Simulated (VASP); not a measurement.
# In3GaN4 (Cm) in VASP: a series of runs

Aim: see how the results for In3GaN4 move with the level of theory and the settings. Levels: PBEsol, LDA. Tasks: band structure.

Everything below comes from runs of VASP 6.6.1. Logs are shortened: lines on timing, memory, paths and dates and some standing lists are left out, and cuts for length are marked.

## (1) Starting point

It takes space group Cm (No. 8, monoclinic). The conventional cell has a = 12.645 Å, b = 3.458 Å, c = 5.966 Å, α = 90.00°, β = 117.89°, γ = 90.00°. Around In (site symmetry m) lie 4 N at 2.12 to 2.18 Å. In (site symmetry m) is surrounded by 4 N at 2.11 to 2.17 Å. In (site symmetry m) is surrounded by 4 N at 2.12 to 2.20 Å. Ga (site symmetry m) is surrounded by 4 N at 1.96 to 2.03 Å. Around N (site symmetry m) lie 1 Ga at 1.97 Å and 3 In at 2.16 to 2.17 Å. Around N (site symmetry m) lie 2 Ga at 2.03 Å and 2 In at 2.18 to 2.20 Å. N (site symmetry m) has 1 Ga at 1.96 Å and 3 In at 2.14 to 2.15 Å as nearest neighbours. Around N (site symmetry m) lie 4 In at 2.11 to 2.12 Å.

The cell comes from a database or a generator and needn't be the stable form of this composition.

## (2) Band structure, PBEsol

Contents of POSCAR:

```
In3GaN4                                 
1.0
   -1.7289949789      2.9947071466     -0.0000000000
   -5.1671145479     -2.9832349781      0.0135640009
    3.4370583821     -0.0120848451      5.5812532486
  In              Ga              N             
     3     1     4
Direct
     0.2548903879791309    0.9201468656530101    0.5097807859582805
     0.7439894043050091    0.4101134894109141    0.4879788186099965
     0.4986953266188638    0.8291803682126386    0.9973906432377163
     0.0003867276902649    0.3390494894001643    0.0007734453805377
     0.9376721982538433    0.5849268733634728    0.8753444065077308
     0.4495557570791831    0.1368794053007767    0.8991115241584643
     0.1761315163634064    0.5126489549798839    0.3522630227266706
     0.6886786817102980    0.0170545536791399    0.3773573534206035
```

Contents of INCAR.step1:

```
PREC = Accurate ; ENCUT = 520
EDIFF = 1E-6 ; ISMEAR = 0
SIGMA = 0.02 ; LREAL = False
LASPH = True ; NELM = 60
ALGO = Fast ; ISIF = 2
LWAVE = False ; LCHARG = True
GGA = PS ; KPAR = 2
```

Contents of KPOINTS.step1:

```
regular mesh
0
Gamma
  3 2 3
```

Contents of INCAR.step2:

```
PREC = Accurate ; ENCUT = 520
EDIFF = 1E-6 ; ISMEAR = 0
SIGMA = 0.05 ; LREAL = False
LASPH = True ; NELM = 60
ALGO = Fast ; ISIF = 2
LWAVE = False ; LCHARG = False
GGA = PS ; ICHARG = 11
KPAR = 2
```

Contents of KPOINTS.step2:

```
path GXLTWRX1ZGYSW,L1Y,Y1Z
15
line-mode
reciprocal
 0.0000000000  0.0000000000  0.0000000000  G
 0.5471488353  0.0000000000 -0.2735744176  X

 0.5471488353  0.0000000000 -0.2735744176  X
 0.5471488353 -0.3585534962 -0.0942976695  L

 0.5471488353 -0.3585534962 -0.0942976695  L
 0.5000000000 -0.5000000000  0.0000000000  T

 0.5000000000 -0.5000000000  0.0000000000  T
 0.5000000000 -0.5000000000 -0.2500000000  W

 0.5000000000 -0.5000000000 -0.2500000000  W
 0.5000000000  0.0000000000 -0.5000000000  R

 0.5000000000  0.0000000000 -0.5000000000  R
 0.4528511647  0.0000000000 -0.7264255824  X1

 0.4528511647  0.0000000000 -0.7264255824  X1
 0.0000000000  0.0000000000 -0.5000000000  Z

 0.0000000000  0.0000000000 -0.5000000000  Z
 0.0000000000  0.0000000000  0.0000000000  G

 0.0000000000  0.0000000000  0.0000000000  G
 0.0000000000 -0.6414465038  0.3207232519  Y

 0.0000000000 -0.6414465038  0.3207232519  Y
 0.0000000000 -0.5000000000  0.0000000000  S

 0.0000000000 -0.5000000000  0.0000000000  S
 0.5000000000 -0.5000000000 -0.2500000000  W

 0.4528511647 -0.6414465038  0.0942976695  L1
 0.0000000000 -0.6414465038  0.3207232519  Y

 0.0000000000 -0.3585534962 -0.3207232519  Y1
 0.0000000000  0.0000000000 -0.5000000000  Z
```

Potentials or basis: VASP PAW PBE potentials, release 64 (In_d, Ga_d, N).

Run with:

```sh
$ cat potpaw_PBE.64/In_d/POTCAR potpaw_PBE.64/Ga_d/POTCAR potpaw_PBE.64/N/POTCAR > POTCAR
$ cp INCAR.step1 INCAR
$ cp KPOINTS.step1 KPOINTS
$ mpirun -np 2 vasp_std > vasp.out
$ cp INCAR.step2 INCAR
$ cp KPOINTS.step2 KPOINTS
$ mpirun -np 2 vasp_std > vasp.out
```

OUTCAR:

```text
PREC = Accurate
   ENCUT = 520
   EDIFF = 1E-6
   ISMEAR = 0
   LREAL = False
   LASPH = True
   NELM = 60
   ISIF = 2
   GGA = PS
   ICHARG = 11

 ion  position               nearest neighbor table
   1  0.255  0.920  0.510-   8 2.12   8 2.12   7 2.15   6 2.18   3 3.37   4 3.41   4 3.41   2 3.45
                             2 3.45   2 3.45   2 3.45   4 3.46   3 3.48   3 3.48
   2  0.744  0.410  0.488-   8 2.11   7 2.14   7 2.14   5 2.17   4 3.38   4 3.38   3 3.40   1 3.45
                             1 3.45   1 3.45   1 3.45   4 3.46   3 3.48   3 3.48
   3  0.499  0.829  0.997-   8 2.12   5 2.16   5 2.16   6 2.20   1 3.37   2 3.40   4 3.41   4 3.41
                             2 3.48   2 3.48   1 3.48   1 3.48
   4  0.000  0.339  0.001-   7 1.96   5 1.97   6 2.03   6 2.03   2 3.38   2 3.38   3 3.41   3 3.41
                             1 3.41   1 3.41   1 3.46   2 3.46
   5  0.938  0.585  0.875-   4 1.97   3 2.16   3 2.16   2 2.17
   6  0.450  0.137  0.899-   4 2.03   4 2.03   1 2.18   3 2.20
   7  0.176  0.513  0.352-   4 1.96   2 2.14   2 2.14   1 2.15
   8  0.689  0.017  0.377-   2 2.11   1 2.12   1 2.12   3 2.12

  LATTYP: Found a base centered monoclinic cell.
 ALAT       =    12.6450750202
 B/A-ratio  =     0.2734653570
 C/A-ratio  =     0.4718426233
 COS(beta)  =    -0.4678250689

  Lattice vectors:

 A1 = (   3.4370583821,  -0.0120848451,   5.5812532486)
 A2 = (   1.7080634032,   2.9826223015,   5.5812532486)
 A3 = (  -5.1671145479,  -2.9832349781,   0.0135640009)

Analysis of symmetry for initial positions (statically):
=====================================================================
 Subroutine PRICEL returns:
 Original cell was already a primitive cell.

 Routine SETGRP: Setting up the symmetry group for a
 base centered monoclinic supercell.

 Subroutine GETGRP returns: Found  2 space group operations
 (whereof  2 operations were pure point group operations)
 out of a pool of  4 trial point group operations.

The static configuration has the point symmetry C_1h.

Analysis of symmetry for dynamics (positions and initial velocities):
=====================================================================
 Subroutine PRICEL returns:
 Original cell was already a primitive cell.

 Routine SETGRP: Setting up the symmetry group for a
 base centered monoclinic supercell.

 Subroutine GETGRP returns: Found  2 space group operations
 (whereof  2 operations were pure point group operations)
 out of a pool of  4 trial point group operations.

The dynamic configuration has the point symmetry C_1h.

 Subroutine INISYM returns: Found  2 space group operations
 (whereof  2 operations are pure point group operations),
 and found     1 'primitive' translations

----------------------------------------------------------------------------------------

                                     Primitive cell

  volume of cell :     115.2917

  direct lattice vectors                    reciprocal lattice vectors
    -1.728994979  2.994707147  0.000000000    -0.144416507  0.250543558  0.089477349
    -5.167114548 -2.983234978  0.013564001    -0.144973295 -0.083700371  0.089096508
     3.437058382 -0.012084845  5.581253249     0.000352326  0.000203415  0.178954699

  length of vectors
     3.457989955  5.966485370  6.554685667     0.302711741  0.189634374  0.178955161

  position of ions in fractional coordinates (direct lattice)
     0.254890388  0.920146866  0.509780786
     0.743989404  0.410113489  0.487978819
     0.498695327  0.829180368  0.997390643
     0.000386728  0.339049489  0.000773445
     0.937672198  0.584926873  0.875344407
     0.449555757  0.136879405  0.899111524
     0.176131516  0.512648955  0.352263023
     0.688678682  0.017054554  0.377357353

  ion indices of the primitive-cell ions
   primitive index   ion index
                 1           1
                 2           2
                 3           3
                 4           4
                 5           5
                 6           6
                 7           7
                 8           8

----------------------------------------------------------------------------------------

 KPOINTS: path GXLTWRX1ZGYSW,L1Y,Y1Z

Interpolating k-points between supplied coordinates.

 Line segments in fractional coordinates (reciprocal lattice):
    0.000000  0.000000  0.000000  ...  0.547149  0.000000 -0.273574
    0.547149  0.000000 -0.273574  ...  0.547149 -0.358553 -0.094298
    0.547149 -0.358553 -0.094298  ...  0.500000 -0.500000  0.000000
    0.500000 -0.500000  0.000000  ...  0.500000 -0.500000 -0.250000
    0.500000 -0.500000 -0.250000  ...  0.500000  0.000000 -0.500000
    0.500000  0.000000 -0.500000  ...  0.452851  0.000000 -0.726426
    0.452851  0.000000 -0.726426  ...  0.000000  0.000000 -0.500000
    0.000000  0.000000 -0.500000  ...  0.000000  0.000000  0.000000
    0.000000  0.000000  0.000000  ...  0.000000 -0.641447  0.320723
    0.000000 -0.641447  0.320723  ...  0.000000 -0.500000  0.000000
    0.000000 -0.500000  0.000000  ...  0.500000 -0.500000 -0.250000
    0.452851 -0.641447  0.094298  ...  0.000000 -0.641447  0.320723
    0.000000 -0.358553 -0.320723  ...  0.000000  0.000000 -0.500000

 Generated    15 points on each line segment, for a total of    195 k-points:

 Following reciprocal coordinates:
            Coordinates               Weight
  0.000000  0.000000  0.000000      0.005128
  0.039082  0.000000 -0.019541      0.005128
  0.078164  0.000000 -0.039082      0.005128
  0.117246  0.000000 -0.058623      0.005128
  0.156328  0.000000 -0.078164      0.005128
  0.195410  0.000000 -0.097705      0.005128
[... 16 lines left out ...]
  0.547149 -0.179277 -0.183936      0.005128
  0.547149 -0.204888 -0.171131      0.005128
 [... further k-points ...]
   k-points           NKPTS =    195   k-points in BZ     NKDIM =    195   number of bands    NBANDS=     43
   number of dos      NEDOS =    301   number of ions     NIONS =      8
   total plane-waves  NPLWV =  67200
   dimension x,y,z NGX =    28 NGY =   48 NGZ =   50
   dimension x,y,z NGXF=    56 NGYF=   96 NGZF=  100
   ions per type =               3   1   4
   NGX,Y,Z   is equivalent  to a cutoff of  13.46, 13.37, 12.68 a.u.
   NGXF,Y,Z  is equivalent  to a cutoff of  26.92, 26.75, 25.36 a.u.
 SYSTEM =  unknown system
   PREC   = accura    normal or accurate (medium, high low for compatibility)
   ISTART =      0    job   : 0-new  1-cont  2-samecut
   ICHARG =     11    charge: 1-file 2-atom 10-const
   ISPIN  =      1    spin polarized calculation?
   LNONCOLLINEAR =      F non collinear calculations
   LSORBIT =      F    spin-orbit coupling
   LASPH  =      T    aspherical Exc in radial PAW
   ENCUT  =  520.0 eV  38.22 Ry    6.18 a.u.   6.43 11.09 12.19*2*pi/ulx,y,z
   NELM   =     60;   NELMIN=  2; NELMDL=  0     # of ELM steps
   EDIFF  = 0.1E-05   stopping-criterion for ELM
   LREAL  =      F    real-space projection
   EDIFFG = 0.1E-04   stopping-criterion for IOM
   NSW    =      0    number of steps for IOM
   IBRION =     -1    ionic relax: 0-MD 1-quasi-New 2-CG
   NFREE  =      0    steps in history (QN), initial steepest desc. (CG)
   ISIF   =      2    stress and relaxation
   ISYM   =      2    0-nonsym 1-usesym 2-fastsym
   POTIM  = 0.5000    time-step for ionic-motion
   TEBEG  =    0.0;   TEEND  =   0.0 temperature during run
   PSTRESS=    0.0 pullay stress
   NELECT =      72.0000    total number of electrons
   NUPDOWN=      -1.0000    fix difference up-down
   EMIN   =  10.00;   EMAX   =-10.00  energy-range for DOS
   EFERMI =   0.00;   METHOD = LEGACY
   ISMEAR =     0;   SIGMA  =   0.05  broadening in eV -4-tet -1-fermi 0-gaus
   EFERMI_NEDOS =   21; number of points for ismear=-14 and -15
   IALGO  =     68    algorithm
   IMIX   =      4    mixing-type and parameters
     AMIX     =   0.40;   BMIX     =  1.00
     AMIX_MAG =   1.60;   BMIX_MAG =  1.00
  volume/ion in A,a.u.               =      14.41        97.25
  Fermi-wavevector in a.u.,A,eV,Ry     =   1.399328  2.644347 26.641838  1.958120
  Thomas-Fermi vector in A             =   2.522399
   LORBIT       =      0    0 simple, 1 ext, 2 COOP (PROOUT), +10 PAW based schemes
   GGA     = PS    functional components
   LHFCALC =     F    Hartree Fock is set to
   AEXX    =    0.0000 exact exchange contribution
   IVDW    =     0    specifies the selected vdW correction
   LEPSILON=     F    determine dielectric tensor
   LRPA    =     F    only Hartree local field effects (RPA)
 non-spin polarized calculation
 RMM-DIIS sequential band-by-band and
 Gauss-broadening in eV      SIGMA  =   0.05
  energy-cutoff  :      520.00
  volume of cell :      115.29
 maximum number of plane-waves:      3132
 NGX is ok and might be reduce to    28

 number of electron      72.0000011 magnetization

 Free energy of the ion-electron system (eV)
  ---------------------------------------------------
  ext. energy  EPLUGINS =         0.00000000
  ---------------------------------------------------
  free energy    TOTEN  =       -47.36966302 eV

  energy without entropy =      -47.36823389  energy(sigma->0) =      -47.36894846

 E-fermi :   6.2716     XC(G=0): -11.1635

 val. band max:        6.2543250183   @ k =   0.0000   0.0000   0.0000
 cond. band min:       6.4250651739   @ k =   0.0000   0.0000  -0.0357
 fundamental gap:      0.1707401556
 Fermi energy:         6.2715558742

 k-point     1 :       0.0000    0.0000    0.0000
  band No.  band energies     occupation
      1      -8.7551      2.00000
      2      -8.6995      2.00000
      3      -8.5656      2.00000
      4      -8.4365      2.00000
      5      -7.2608      2.00000
      6      -7.2440      2.00000
[... 35 lines left out ...]
     42      13.2582      0.00000
     43      14.0351      0.00000

 k-point     2 :       0.0391    0.0000   -0.0195
  band No.  band energies     occupation
      1      -8.7532      2.00000
      2      -8.6971      2.00000
      3      -8.5653      2.00000
      4      -8.4356      2.00000
      5      -7.2581      2.00000
      6      -7.2421      2.00000
[... 1004 lines left out ...]
 k-point    24 :       0.5471   -0.2049   -0.1711
  band No.  band energies     occupation
      1      -8.7326      2.00000
      2      -8.6486      2.00000
      3      -8.5827      2.00000
      4      -8.3633      2.00000
      5      -7.2106      2.00000
      6      -7.1883      2.00000
[... 35 lines left out ...]
     42      12.6965      0.00000
     43      13.5901      0.00000

 [... further k-points ...]

------------------------ aborting loop because EDIFF is reached ----------------------------------------

  FORCE on cell =-STRESS in cart. coord.  units (eV):
  Direction    XX          YY          ZZ          XY          YZ          ZX
  --------------------------------------------------------------------------------------
  -------------------------------------------------------------------------------------
  Total       -0.6727423     -0.2608653     -0.6108387     -0.3566960     -0.0229951     -0.0398291
  in kB       -9.3489160     -3.6251735     -8.4886587     -4.9569064     -0.3195565     -0.5534942
  external PRESSURE =      -7.1542494 kB  Pullay stress =       0.0000000 kB

 VOLUME and BASIS-vectors are now :
 -----------------------------------------------------------------------------
  energy-cutoff  :      520.00
  volume of cell :      115.29
      direct lattice vectors                 reciprocal lattice vectors
    -1.728994979  2.994707147  0.000000000    -0.144416507  0.250543558  0.089477349
    -5.167114548 -2.983234978  0.013564001    -0.144973295 -0.083700371  0.089096508
     3.437058382 -0.012084845  5.581253249     0.000352326  0.000203415  0.178954699

 POSITION                                       TOTAL-FORCE (eV/Angst)
 -----------------------------------------------------------------------------------
     -3.44306     -1.98785      2.85770        -0.016513     -0.009534     -0.007498
     -1.72825      0.99867      2.72910        -0.002740     -0.001582     -0.011825
     -1.71862     -0.99225      5.57794         0.066891      0.038620      0.018482
     -1.74992     -1.01032      0.00892         0.011040      0.006374     -0.006306
     -1.63500      1.05250      4.89345         0.021979      0.012689     -0.004023
      1.60575      0.92708      5.02003         0.006451      0.003725      0.046640
     -1.74270     -1.00615      1.97302        -0.028723     -0.016583     -0.024150
      0.01815      2.00695      2.10636        -0.058384     -0.033708     -0.011319
 -----------------------------------------------------------------------------------
    total drift:                               -0.006197      0.000976     -0.025440

  FREE ENERGIE OF THE ION-ELECTRON SYSTEM (eV)
  ---------------------------------------------------
  free  energy   TOTEN  =       -47.3696630193 eV

  energy  without entropy=      -47.3682338937  energy(sigma->0) =      -47.36894846
```

Wall time 16 min (2 MPI ranks of Intel Xeon Platinum 8175M at 2.50GHz (Skylake/Cascade Lake), shared host); peak memory 0.82 GiB.

What came out:

```
Band gap along the path : none (metal or under the smearing width)
```

Levels at the corners of the path, in eV from the Fermi level:
```
point  band 33  band 34  band 35  band 36  band 37  band 38  band 39  band 40
    Γ    -0.90    -0.11    -0.06     0.00     0.00     2.83     3.46     3.53
    X    -2.07    -1.98    -1.50    -1.40     4.02     4.82     4.84     5.12
    X    -2.07    -1.98    -1.50    -1.40     4.02     4.83     4.85     5.12
    L    -1.75    -1.59    -1.44    -1.13     3.29     3.71     4.22     5.02
    L    -1.75    -1.59    -1.44    -1.13     3.29     3.71     4.22     5.02
    T    -1.71    -1.55    -1.48    -0.88     3.19     3.52     3.90     4.61
    T    -1.71    -1.55    -1.48    -0.88     3.19     3.52     3.90     4.61
    W    -1.56    -1.45    -1.12    -1.04     3.06     3.39     4.05     4.53
    W    -1.56    -1.45    -1.12    -1.04     3.06     3.39     4.05     4.53
    R    -2.20    -2.03    -1.40    -1.14     4.28     4.34     5.17     5.36
    R    -2.20    -2.03    -1.40    -1.14     4.28     4.35     5.17     5.36
   X1    -2.07    -1.98    -1.50    -1.40     4.02     4.83     4.84     5.12
   X1    -2.07    -1.98    -1.50    -1.40     4.02     4.82     4.84     5.12
    Z    -0.69    -0.53    -0.36    -0.32     2.30     2.73     3.89     4.57
    Z    -0.69    -0.53    -0.36    -0.32     2.30     2.73     3.89     4.57
    Γ    -0.90    -0.11    -0.06     0.00     0.00     2.83     3.46     3.53
    Γ    -0.90    -0.11    -0.06     0.00     0.00     2.83     3.46     3.53
    Y    -1.09    -1.00    -0.73    -0.58     2.96     3.38     3.64     4.69
    Y    -1.09    -1.00    -0.73    -0.58     2.96     3.38     3.64     4.69
    S    -0.96    -0.72    -0.59    -0.57     2.82     2.93     4.35     4.69
    S    -0.96    -0.72    -0.59    -0.57     2.82     2.93     4.35     4.69
    W    -1.56    -1.45    -1.12    -1.04     3.06     3.39     4.05     4.53
   L1    -1.75    -1.59    -1.44    -1.13     3.29     3.71     4.22     5.02
    Y    -1.09    -1.00    -0.73    -0.58     2.96     3.38     3.64     4.69
   Y1    -1.09    -1.00    -0.73    -0.58     2.96     3.38     3.64     4.69
    Z    -0.69    -0.53    -0.36    -0.32     2.30     2.73     3.89     4.57
```

Caveat: the k mesh is coarse (spacing up to 0.63 Å⁻¹), so the values aren't converged; the log is that of the step along the path at fixed density, whose energy, stress, charges and moments have no meaning; the PAW data sets were made with another functional, which shifts forces and pressure a little; spin-orbit coupling is left out, which moves the levels of the heavy elements.

[end of part 1 of 3]
